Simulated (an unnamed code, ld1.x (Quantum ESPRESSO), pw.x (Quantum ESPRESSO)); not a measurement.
## Equation-of-state test of one PAW potential (neodymium)

```
Element                 : Nd (Z = 60)
Generator               : ld1.x (Quantum ESPRESSO) 7.5
Type                    : PAW
Functional              : PBEsol
Relativity              : scalar-relativistic
Frozen core             : [Kr] 4d10
Valence charge          : 14
Reference configuration : 4f3 5s2 5p6 5d1 6s2 6p0
Partial waves           : 5s (bound): rcut 2.44, rcutus 2.58 bohr; 6s (bound): rcut 2.44, rcutus 2.58 bohr; 5p (bound): rcut 2.55, rcutus 2.75 bohr; 6p (bound, empty): rcut 2.55, rcutus 2.75 bohr; 5d (bound): rcut 3.55, rcutus 3.90 bohr; 5d channel at 1 Ry: rcut 3.55, rcutus 3.90 bohr; 4f (bound): rcut 1.20, rcutus 1.65 bohr; 4f channel at 4.3 Ry: rcut 1.20, rcutus 1.65 bohr
Local potential         : all-electron potential smoothed inside 3.25 bohr (lloc = -1)
Core correction         : a·sin(br)/r model core, default radius (core density twice the valence density)
Augmentation charge     : BG, radius 0.85 bohr
```

Atomic tests: cutoffs needed: 45 Ry and 80 Ry (the cutoffs (Ry, on a coarse ladder) from which the occupation-weighted sum of valence levels, in a spherical-Bessel basis at the reference potential, stays within 10 and 1 mRy of its value at 400 Ry); ghost test: no extra level below or beside the all-electron valence levels (s, p, d, f tested) (spherical-Bessel basis up to 400 Ry, 20 bohr box); configuration tests: test run stopped at test 1 of 7 (negative rho).

Crystal test: fcc Nd in pw.x 7.5, no spin, 13³ k-points, Fermi–Dirac smearing 0.01 Ry, cutoffs 100/800 Ry. The lattice is a test structure that the element need not adopt, and mesh and smearing are coarse. Spin polarisation and strong correlation are left out, which matters for this element.

pw.x input:

```
&control
  calculation='scf', prefix='x', pseudo_dir='./', outdir='./tmp', tstress=.true., disk_io='none'
/
&system
  ibrav=0, nat=1, ntyp=1, ecutwfc=100, ecutrho=800, nbnd=15,
  occupations='smearing', smearing='fd', degauss=0.01
/
&electrons
  conv_thr=1e-09, mixing_beta=0.4, electron_maxstep=70
/
ATOMIC_SPECIES
Nd 1.0 Nd.UPF
CELL_PARAMETERS angstrom
  0.00000000 2.18530146 2.18530146
  2.18530146 0.00000000 2.18530146
  2.18530146 2.18530146 0.00000000
ATOMIC_POSITIONS crystal
Nd 0.0000 0.0000 0.0000
K_POINTS automatic
13 13 13 0 0 0
```

```bash
pw.x < Nd.scf.in > Nd.scf.out
```

Question: How does the run end?

Answer: Failed (c_bands: too many bands are not converged). The largest radius (3.90 bohr) exceeds half the bond length (2.92 bohr), so the spheres overlap, which is one possible source of error among others. Atomic configuration tests: test run stopped at test 1 of 7 (negative rho). The log shows:

```
Message from routine setup:
     using ibrav=0 with symmetry is DISCOURAGED, use correct ibrav instead
     lattice parameter (alat)  =       5.8402  a.u.
     unit-cell volume          =     140.8512 (a.u.)^3
     number of electrons       =        14.00
     number of Kohn-Sham states=           15
     kinetic-energy cutoff     =     100.0000  Ry
     charge density cutoff     =     800.0000  Ry
     scf convergence threshold =      1.0E-09
     Exchange-correlation= SLA  PW   PSX  PSC
     number of k points=    84  Fermi-Dirac smearing, width (Ry)=  0.0100
     iteration #  1     ecut=   100.00 Ry     beta= 0.40
     Error in routine c_bands (1):
     too many bands are not converged
```
